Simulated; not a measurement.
Where the states of WN2 lie

```cif
data_structure
_symmetry_space_group_name_H-M 'Fm-3m'
_symmetry_Int_Tables_number 225
_cell_length_a 4.9295
_cell_length_b 4.9295
_cell_length_c 4.9295
_cell_angle_alpha 90.000
_cell_angle_beta 90.000
_cell_angle_gamma 90.000
_cell_volume 119.79
loop_
_atom_site_label
_atom_site_type_symbol
_atom_site_symmetry_multiplicity
_atom_site_Wyckoff_symbol
_atom_site_fract_x
_atom_site_fract_y
_atom_site_fract_z
_atom_site_occupancy
W1 W 4 a 0.00000 0.00000 0.00000 1
N1 N 8 c 0.25000 0.75000 0.75000 1
```

The runs use the primitive cell with vectors (0.000, 2.465, 2.465), (2.465, 0.000, 2.465), (2.465, 2.465, 0.000) Å, to which the k mesh refers.

It takes space group Fm-3m (No. 225, cubic). Conventional cell: a = 4.930 Å, b = 4.930 Å, c = 4.930 Å, α = 90.00°, β = 90.00°, γ = 90.00°. Around W (site symmetry m-3m) lie 8 N at 2.13 Å. Around N (site symmetry -43m) lie 4 W at 2.13 Å.

The cell was built from the fluorite type and relaxed in the same program, and has space group Fm-3m; it needn't be a known or the stable phase.

No spin–orbit coupling, which matters for the heavy atoms here.

Computed with DFT, PBE, all-electron LAPW, scalar-relativistic.

The runs use a Γ-centred 12×12×12 k mesh, Fermi–Dirac smearing of 0.05 eV, basis error target 1 meV/atom, no spin polarisation.

States per eV and cell, averaged over 0.6 eV, from -8.8 to 4.8 eV, with energies (bin centres) from the Fermi level; empty bins are left out. The partial columns, the largest 4 alone, are projections on Löwdin-orthogonalised atomic shells (those that the program's projection atoms carry: the occupied ones and, for some elements, an empty d or f shell; other empty shells have no column), summed over atoms of an element. Weights on diffuse s and p shells depend on that basis and aren't pure angular character.

| E (eV) | total | N 2p | W 5d | N 2s | W 6s |
| --- | --- | --- | --- | --- | --- |
| -8.6 | 0.13 | 0.08 | 0.04 | 0.00 | 0.01 |
| -8.0 | 0.38 | 0.23 | 0.11 | 0.01 | 0.03 |
| -7.4 | 1.25 | 0.74 | 0.45 | 0.01 | 0.03 |
| -6.8 | 2.40 | 1.39 | 0.95 | 0.01 | 0.02 |
| -6.2 | 1.92 | 1.20 | 0.62 | 0.03 | 0.05 |
| -5.6 | 1.32 | 0.91 | 0.30 | 0.04 | 0.04 |
| -5.0 | 1.67 | 1.14 | 0.39 | 0.06 | 0.05 |
| -4.4 | 0.91 | 0.62 | 0.20 | 0.05 | 0.03 |
| -3.8 | 1.14 | 0.75 | 0.30 | 0.05 | 0.02 |
| -3.2 | 1.56 | 1.05 | 0.41 | 0.07 | 0.02 |
| -2.6 | 1.98 | 1.31 | 0.55 | 0.07 | 0.02 |
| -2.0 | 2.13 | 1.52 | 0.48 | 0.06 | 0.02 |
| -1.4 | 1.39 | 1.04 | 0.26 | 0.05 | 0.01 |
| -0.8 | 1.01 | 0.81 | 0.14 | 0.04 | 0.00 |
| -0.2 | 1.26 | 0.52 | 0.70 | 0.03 | 0.00 |
| 0.4 | 2.94 | 0.64 | 2.20 | 0.03 | 0.03 |
| 1.0 | 1.68 | 0.48 | 1.12 | 0.01 | 0.03 |
| 1.6 | 1.61 | 0.59 | 0.96 | 0.01 | 0.02 |
| 4.0 | 1.36 | 0.20 | 0.78 | 0.28 | 0.01 |
| 4.6 | 1.76 | 0.42 | 0.93 | 0.27 | 0.01 |

Problem. Which of the resolved shells contributes most within 0.3 eV of the Fermi level?

Solution. W 5d, with 69 % of all states there; N 2p follows with 28 %.

The run behind this (3 atoms in its input) needed 33 s of wall time on one thread (processor not recorded). Launch command: `dft run input.yaml --threads 1 --pin off --max-ram 3072MiB --backend cpu --events-out ev --progress --plain --runs-dir out`. The program was a development build.
